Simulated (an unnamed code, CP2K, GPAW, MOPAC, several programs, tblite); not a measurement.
What each method gives for BaBr₂ (3R-MoS2 type)

BaBr₂ (3R-MoS2 type), relaxed with r2SCAN+rVV10 in the unnamed code, was computed with several methods. It is trigonal, R3m (No. 160); a = 4.633 Å, c = 19.542 Å in the conventional setting, 40.36 Å³ an atom. Around Ba lie 6 Br at 3.23–3.24 Å; around Br lie 3 Ba at 3.23 Å; around Br lie 3 Ba at 3.24 Å. Simulation only: spin-unpolarised, and no claim that this is the phase found in nature.

```cif
data_structure
_symmetry_space_group_name_H-M 'R3m:H'
_symmetry_Int_Tables_number 160
_cell_length_a 4.6330
_cell_length_b 4.6330
_cell_length_c 19.5423
_cell_angle_alpha 90.000
_cell_angle_beta 90.000
_cell_angle_gamma 120.000
_cell_volume 363.26
loop_
_atom_site_label
_atom_site_type_symbol
_atom_site_symmetry_multiplicity
_atom_site_Wyckoff_symbol
_atom_site_fract_x
_atom_site_fract_y
_atom_site_fract_z
_atom_site_occupancy
Ba1 Ba 3 a 0.00000 0.00000 0.00039 1
Br1 Br 3 a 0.33333 0.66667 0.09312 1
Br2 Br 3 a 0.00000 0.00000 0.23982 1
```

Gaps and times are for a single point on this cell; volume and bulk modulus come from each method's own relaxation or energy curve at fixed shape, which is too stiff where a cell has free coordinates or axes. Times are rough, from shared hosts (Arm Neoverse V1), and each method has its own mesh and cell size. A double dagger marks a value from a curve with shape and coordinates held. PM6 (MOPAC): levels, charges or heat of formation failed a check of plausibility, so no values are given. PM6 (MOPAC), PM7 (MOPAC), GFN2-xTB (tblite) treat a cluster of cells at its zone centre, which samples few k points: where these miss a band edge, the gap comes out too large for that reason alone. Gaps from k meshes are read at a limited set of points (mesh, symmetry points, PBE's band edges), so each method's own least gap may be somewhat smaller. xTB and the PM methods were fitted mostly to molecules, and can miss a solid's gap by electronvolts. Minimal bases can be far off for gaps. Curves at held shape can't give the bulk modulus of a layered or molecular crystal, so none is listed. GLLB-SC's gap includes the derivative discontinuity. d marks a direct gap, i an indirect one (no mark: not told apart), a dash a value that wasn't computed or didn't pass its checks.

| method | kind | gap (eV) | own volume (Å³/atom) | bulk modulus (GPa) | atoms computed | processor time |
| --- | --- | --- | --- | --- | --- | --- |
| light PBE (260 eV and a coarse mesh) | light plane-wave | 3.64 d | – | – | 3 | 1.1 s |
| PM7 (MOPAC) | semi-empirical | 6.71 | – | – | 81 | – |
| PBE | semilocal | 3.61 d | – | – | 3 | 8.9 s |
| GFN2-xTB (tblite) | tight binding | 4.69 | – | – | 81 | – |
| PBE/SZV (CP2K) | small basis | 1.81 d | – | – | 3 | – |
| PBE/single zeta (GPAW) | small basis | 3.43 i | – | – | 3 | – |
| r2SCAN | semilocal | 4.05 i | – | – | 3 | 18 s |
| PBE/DZVP (CP2K) | small basis | 3.85 i | 43.02‡ | – | 3 | – |
| PM6 (MOPAC) | semi-empirical | – | – | – | 81 | – |
| GLLB-SC (GPAW) | model potential | 6.74 | – | – | 3 | – |

Against r2SCAN (4.05 eV) and with closed or daggered gaps left aside, the nearest gap at the points sampled is that of PBE/DZVP (CP2K) (-0.20 eV) and the farthest that of GLLB-SC (GPAW) (+2.69 eV). r2SCAN is only a yardstick of convenience: semilocal gaps usually lie below measured ones, which GLLB-SC and hybrids aim to mend.

Runs without a result: GFN1-xTB (tblite) (single point).

The runs are scalar-relativistic, without spin-orbit coupling.
